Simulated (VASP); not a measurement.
# C₃O₂, excitations by TDDFT: which settings are enough?

C₃O₂, molecule in box, 5 atoms in the cell. PBE0, TDDFT by the Casida equation; PAW potentials O, C (PBE set). VASP 6.6.1.

Wanted: first excitation within 0.05 eV.

Kernel: hybrid exchange.

POSCAR of the starting run:
```
C3O2
1.0
   13.1000000000      0.0000000000      0.0000000000
    0.0000000000     13.1000000000      0.0000000000
    0.0000000000      0.0000000000     13.1000000000
O C
2 3
Direct
    0.5228580153      0.3433526727      0.5962748110
    0.4772625954      0.6566580101      0.4037099224
    0.5119343511      0.4179175597      0.5504503835
    0.4998961832      0.4999938956      0.5000152629
    0.4880488550      0.5820778620      0.4495496202
```

The series start from Conduction bands in the pairs: 36; Valence bands in the pairs: 12; Vacuum around the molecule (Å): 9; Plane-wave cutoff (eV): 400. Each series keeps the choices made before it, and each single choice may use up half of a tolerance. Times cover all steps of a run.

## Conduction bands in the pairs

| Conduction bands in the pairs | First excitation (eV) |
|---|---|
| 4 | 4.549 |
| 12 | 4.549 |
| 24 | 4.549 |
| 36 (reference) | 4.549 |
| 60 | refused |
| 100 | refused |

VASP's message at the runs that stop: The number of conduction bands in the BSE kernel exeeds NBANDS.Reduce NBANDSV or redo the preceeding steps with larger NBANDS.

## Valence bands in the pairs

| Valence bands in the pairs | First excitation (eV) | Time (s) |
|---|---|---|
| 1 | 4.634 | 112 |
| 3 | 4.550 | 112 |
| 6 | 4.549 | 112 |
| 12 (reference) | 4.549 | 113 |

## Vacuum around the molecule (Å)

| Vacuum around the molecule (Å) | First excitation (eV) |
|---|---|
| 6 | 4.552 |
| 9 | 4.550 |
| 12 (reference) | 4.550 |

## Plane-wave cutoff (eV)

| Plane-wave cutoff (eV) | First excitation (eV) |
|---|---|
| 280 | 4.633 |
| 340 | 4.575 |
| 400 | 4.552 |
| 480 (reference) | 4.543 |

## Question

The rows run from the loosest to the tightest. For each series: choose the loosest value from which every tighter one stays within half of the tolerance.

## Answer

- Conduction bands in the pairs: 4
- Valence bands in the pairs: 3
- Vacuum around the molecule (Å): 6
- Plane-wave cutoff (eV): 400

## All choices together

| Input | First excitation (eV) |
|---|---|
| one pair of orbitals (naive) | 8.725 |
| chosen settings | 4.552 |
| reference settings throughout | 4.541 |

The tolerance is met.

## The input

INCAR.step1:
```
SYSTEM = C3O2
PREC = Accurate
ENCUT = 400
ISMEAR = 0
SIGMA = 0.02
EDIFF = 1E-5
LASPH = .True.
LWAVE = .True.
LCHARG = .False.
NBANDS = 52
```

INCAR.step2:
```
SYSTEM = C3O2
PREC = Accurate
ENCUT = 400
ISMEAR = 0
SIGMA = 0.02
EDIFF = 1E-7
LASPH = .True.
LWAVE = .True.
LCHARG = .False.
LOPTICS = .True.
ALGO = Normal
NBANDS = 52
NEDOS = 2000
CSHIFT = 0.1
GGA = PE
LHFCALC = .True.
AEXX = 0.25
ISTART = 1
PRECFOCK = Fast
HFRCUT = -1
```

INCAR.step3:
```
SYSTEM = C3O2
PREC = Accurate
ENCUT = 400
ISMEAR = 0
SIGMA = 0.02
EDIFF = 1E-7
LASPH = .True.
LWAVE = .False.
LCHARG = .False.
ALGO = TDHF
NBANDS = 52
NBANDSO = 3
NBANDSV = 4
IBSE = 2
NBSEEIG = 6
LHARTREE = .True.
LADDER = .True.
LFXC = .True.
ENCUTGW = 150
GGA = PE
LHFCALC = .True.
AEXX = 0.25
ISTART = 1
PRECFOCK = Fast
HFRCUT = -1
ANTIRES = 0
OMEGAMAX = 25
CSHIFT = 0.15
NOMEGA = 1000
```

KPOINTS:
```
k-points
0
Gamma
  1 1 1
```

POSCAR:
```
C3O2
1.0
   10.1000000000      0.0000000000      0.0000000000
    0.0000000000     10.1000000000      0.0000000000
    0.0000000000      0.0000000000     10.1000000000
O C
2 3
Direct
    0.5296475248      0.2968237636      0.6248712895
    0.4705089109      0.7031900923      0.3751089093
    0.5154792079      0.3935366368      0.5654356459
    0.4998653465      0.4999920824      0.5000197964
    0.4844990099      0.6064574250      0.4345643588
```

Commands (each step's output is kept before the next begins):
```
cat potpaw_PBE.64/O/POTCAR potpaw_PBE.64/C/POTCAR > POTCAR
cp INCAR.step1 INCAR
mpirun -np 4 vasp_gam > vasp.out
cp INCAR.step2 INCAR
mpirun -np 4 vasp_gam > vasp.out
cp INCAR.step3 INCAR
mpirun -np 4 vasp_gam > vasp.out
```

The chosen input took VASP 6.6.1 35 s on 4 cores (Intel Xeon 6975P-C (Granite Rapids)), a shared host.
